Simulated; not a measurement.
Cu Kα1 powder pattern (kinematic, no thermal factors).
```tsv
2θ (°)	relative intensity
14.39	3
14.98	5
15.16	1
18.91	2
21.61	4
22.82	21
22.84	21
25.25	77
25.36	1
26.85	4
29.31	2
30.22	92
30.67	100
30.68	98
31.36	5
31.40	5
32.10	3
35.27	1
36.63	3
37.60	37
37.63	38
38.51	1
39.53	1
40.58	1
41.09	33
43.76	1
43.90	35
44.10	8
44.15	8
45.60	1
46.03	2
47.52	11
47.53	11
48.96	30
49.01	30
50.75	15
51.30	11
51.33	11
51.85	31
52.59	9
52.61	8
54.19	17
54.25	17
56.14	1
57.58	1
59.13	1
61.69	19
61.85	6
61.89	6
62.84	8
63.08	4
63.13	5
63.39	1
65.69	12
68.44	5
68.45	5
69.27	5
69.36	5
70.19	12
70.25	12
72.46	8
72.48	7
72.57	4
72.59	4
74.45	3
74.50	3
75.95	3
76.01	2
76.48	4
76.54	4
77.87	7
79.56	7
79.62	6
79.75	4
79.86	4
80.57	4
80.61	4
80.80	1
80.90	1
81.95	6
82.38	6
82.41	6
83.30	2
83.32	2
84.36	6
84.46	6
84.89	5
87.19	2
87.25	2
89.17	2
```

The pattern is computed from a structure relaxed with DFT PBE, scalar-relativistic, plane waves, PAW. No spin polarisation. Its elements are S, Se, Sn.

Give the structure.

Sn$_{3}$SeS$_{2}$.
Space group P2_1 (No. 4). a = 6.257 Å, b = 4.390 Å, c = 11.885 Å, α = 90.00°, β = 100.66°, γ = 90.00°
```
atom  site  symmetry       x       y       z
  Sn    2a         1  0.4545  0.1910  0.7093
  Sn    2a         1  0.1322  0.2117  0.3815
  Sn    2a         1  0.7847  0.2137  0.0355
  Se    2a         1  0.0697  0.2899  0.7854
   S    2a         1  0.7590  0.2968  0.4475
   S    2a         1  0.4250  0.2971  0.1158
```

A pattern alone doesn't exclude other cells with like lines; this is the one computed.

The structure comes from a generated guess; another structure or a mixture of phases may lie lower. No dispersion correction is applied, so the spacing between layers, chains or molecules is poorly fixed.

Wall time of the runs with 12 atoms in the input, where recorded: PBE cell relaxation, 2.5 min; PBE single point, 5.7 min. They ran on 4 threads of Intel Xeon at 2.5 GHz (Skylake/Cascade Lake). Launch command: `dft run input.yaml --threads 4 --pin off --max-ram 8192MiB --backend cpu --events-out ev --progress --plain --runs-dir out`. This isn't a like-for-like benchmark. The hosts were shared, so the times are rough. The program was a development build.
